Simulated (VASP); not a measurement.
# LiH: relaxation of the cell

LiH, Fm-3m (no. 225), 2 atoms in the cell. PBE; PAW potentials Li_sv, H (PBE set).

The cell is changed on purpose: volume scaled by 1.02.

What the run is for: cell; Relaxation passes: 3.

## Input

INCAR.step1:
```
SYSTEM = LiH
GGA = PE
ISMEAR = 0
SIGMA = 0.03
LWAVE = .FALSE.
LCHARG = .FALSE.
NSW = 80
PREC = Accurate
LASPH = .TRUE.
LREAL = .FALSE.
ALGO = Normal
EDIFF = 1E-7
NELM = 120
GGA_COMPAT = .FALSE.
IBRION = 2
ISIF = 3
EDIFFG = -0.002
NELMIN = 4
ENCUT = 1050
EFERMI = MIDGAP
POTIM = 0.5
```

INCAR.step4, as INCAR.step1 but for:
```
- NSW = 80
- IBRION = 2
- ISIF = 3
- EDIFFG = -0.002
- NELMIN = 4
- POTIM = 0.5
+ ISIF = 2
```

KPOINTS:
```
Automatic mesh
0
Gamma
  12 12 12
  0 0 0
```

POSCAR.step1:
```
LiH
1.0
    0.0000000000      2.0502388037      2.0502388037
    2.0502388037      0.0000000000      2.0502388037
    2.0502388037      2.0502388037      0.0000000000
Li H
1 1
Direct
    0.0000000000      0.0000000000      0.0000000000
    0.5000000000      0.5000000000      0.5000000000
```

Commands (each step's output is kept before the next begins):
```
cat potpaw_PBE.64/Li_sv/POTCAR potpaw_PBE.64/H/POTCAR > POTCAR
cp INCAR.step1 INCAR
cp POSCAR.step1 POSCAR
mpirun -np 1 vasp_std > vasp.out
cp CONTCAR POSCAR
mpirun -np 1 vasp_std > vasp.out
cp CONTCAR POSCAR
mpirun -np 1 vasp_std > vasp.out
cp CONTCAR POSCAR
cp INCAR.step4 INCAR
mpirun -np 1 vasp_std > vasp.out
```

## Result

- Volume (A^3): 16.030
- Pressure left (GPa): 0.02
- Ionic steps: 6
- SCF steps in all: 70

Ionic steps (each pass sets up its plane waves anew for its first cell):

| Pass | Step | Energy (eV) | Volume (A^3/atom) | Pressure (GPa) | SCF steps |
|---|---|---|---|---|---|
| 1 | 1 | -6.11811 | 8.6181 | -2.33 | 14 |
| 1 | 2 | -6.12212 | 8.4628 | -1.80 | 7 |
| 1 | 3 | -6.12724 | 8.0677 | -0.23 | 7 |
| 1 | 4 | -6.12731 | 8.0150 | 0.01 | 6 |
| 2 | 5 | -6.12708 | 8.0150 | 0.02 | 12 |
| 3 | 6 | -6.12708 | 8.0150 | 0.02 | 12 |

The volume after each pass is 8.0150, 8.0150, 8.0150 A^3/atom.

VASP 6.6.1 took 47 s on 1 core (Intel Xeon 6975P-C (Granite Rapids)), a shared host.
